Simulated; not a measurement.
# TaNO — field gradients at the nuclei

The cell is an entry of the Crystallography Open Database (COD), its atoms then relaxed with PBE in this cell.

```
CELL_PARAMETERS angstrom
6.49310 -1.94545 0.00000
6.49310 1.94545 0.00000
-2.01263 0.00000 6.41719
ATOMIC_POSITIONS crystal
Ta 0.60279 0.60279 0.20760
Ta 0.39721 0.39721 0.79240
Ta 0.31029 0.31029 0.19477
Ta 0.68971 0.68971 0.80523
N 0.75950 0.75950 0.14821
N 0.24050 0.24050 0.85179
N 0.44546 0.44546 0.13675
N 0.55454 0.55454 0.86325
O 0.13382 0.13382 0.21104
O 0.86618 0.86618 0.78896
O 0.35975 0.35975 0.49327
O 0.64025 0.64025 0.50673
```

Atoms are numbered from 1 in the order listed; like atoms form one site, named after its first atom.

Method: Kohn–Sham DFT, PBEsol, plane waves and PAW, scalar-relativistic, 420 eV cutoff, Γ-centred 8×8×5 k-points, Fermi–Dirac smearing 0.02 eV.

C_Q = eQV_zz/h, which is 24.18 MHz for Q = 1 b and V_zz = 10²¹ V/m²; η = (V_xx − V_yy)/V_zz. Directions are in the Cartesian axes of the cell vectors above, for the atom listed; none is given where the gradient is under 0.02 or η is above 0.95.

Q: Which values are expected at the nuclei?

A: 

```tsv
site	first atom	first shell	V_zz (10²¹ V/m²)	η	direction of V_zz (x, y, z)
Ta1	1	3 O at 1.92–1.99 Å, 3 N at 1.95–2.21 Å	-5.89	0.35	0.81 0.00 0.58
Ta3	3	4 N at 1.91–2.21 Å, 2 O at 1.92–2.33 Å	13.60	0.16	0.97 0.00 0.25
N5	5	4 Ta at 2.05–2.21 Å	-0.52	0.58	0.79 0.00 0.61
N7	7	3 Ta at 1.91–2.21 Å	-2.04	0.80	0.99 0.00 0.13
O9	9	3 Ta at 1.99–2.33 Å	-2.65	0.81	0.02 0.00 1.00
O11	11	2 Ta at 1.92 Å, angle 175°	1.10	0.65	0.06 0.00 1.00
```

At O11 V_zz points along the line of its two bonds (within 5°).

Without spin–orbit coupling the gradients at and beside Ta can be off by some per cent, at some sites by more.

Cost: the run behind this (12 atoms in its input) took 13 s (wall time) on 4 threads of Intel Xeon 6975P-C (Granite Rapids), with a peak memory of 1.1 GiB. The command was `dft run input.yaml --threads 4 --pin off --max-ram 8192MiB --backend cpu --events-out ev --progress --plain --runs-dir out`. The host was shared, and the program was a development build.
